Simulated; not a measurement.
The calculation used an electronic-structure code, DFT PBE, scalar-relativistic, plane waves, PAW. Settings: cutoff 420 eV, Γ-centred meshes spaced at most about 0.3 Å⁻¹, and about 0.25 Å⁻¹ or finer for metals (2π included), Gaussian smearing. No spin polarisation.

Temperature and zero-point effects are left out.

Question: Which of these relaxed structures of Na3Nb2O is the lowest in energy?
A.

```xyz
6
Lattice="3.1404 0.0000 0.0000 0.0000 3.1404 0.0000 0.0000 0.0000 11.7119" Properties=species:S:1:pos:R:3 pbc="T T T"
Na    1.5702    0.0000   11.3523
Na    0.0000    1.5702   11.3523
Na    0.0000    0.0000    5.0243
Nb    1.5702    1.5702    2.4899
Nb    0.0000    0.0000    8.4608
O     1.5702    1.5702    8.1680
```

B.

```xyz
6
Lattice="2.2833 -9.3947 0.0000 2.2833 9.3947 0.0000 0.0000 0.0000 2.8715" Properties=species:S:1:pos:R:3 pbc="T T T"
Na    2.2833    0.0000    0.0000
Na    2.2833   -7.6663    1.4357
Na    2.2833    7.6663    1.4357
Nb    2.2833   -4.1906    1.4357
Nb    2.2833    4.1906    1.4357
O     0.0000    0.0000    0.0000
```

C.

```xyz
6
Lattice="2.2387 -6.4671 0.0000 2.2387 6.4671 0.0000 0.0000 0.0000 5.6727" Properties=species:S:1:pos:R:3 pbc="T T T"
Na    2.2387   -1.4414    0.0000
Na    2.2387    1.4414    0.0000
Na    2.2387    0.0000    2.8364
Nb    1.1194   -3.2335    2.8364
Nb    1.1194    3.2335    2.8364
O     0.0000    0.0000    0.0000
```

D.

```xyz
6
Lattice="2.9082 0.0000 0.0000 -1.4541 2.5186 0.0000 0.0000 0.0000 15.4232" Properties=species:S:1:pos:R:3 pbc="T T T"
Na    0.0000    1.6791    1.4155
Na    1.4541    0.8395   14.0078
Na    0.0000    0.0000    7.7116
Nb    0.0000    1.6791   10.7233
Nb    1.4541    0.8395    4.6999
O     0.0000    0.0000    0.0000
```

Answer: B. The next of these, D, lies 48 meV/atom higher. Forms: B Cmmm; D P-3m1; A P4mm; C Cmmm. Counting Na or Nb atoms around O (for each partner element, those within 1.25 times its shortest distance or 1.15 times the sum of covalent radii, where it is the nearest in units of that sum or under 1.3): B has O 6; D has O 6; A has O 4; C has O 4. All come from invented guesses. Even the lowest of the cells shown lies +0.14 eV/atom against the elements.

A magnetic state wasn't ruled out in cells without spin, among them Cmmm at 20.5 Å³/atom, P-3m1, P4mm, Cmmm at 27.4 Å³/atom. Cells relaxed within their symmetry can be saddle points. Some types were kept out of the candidates beforehand, so the set may lack a known form.
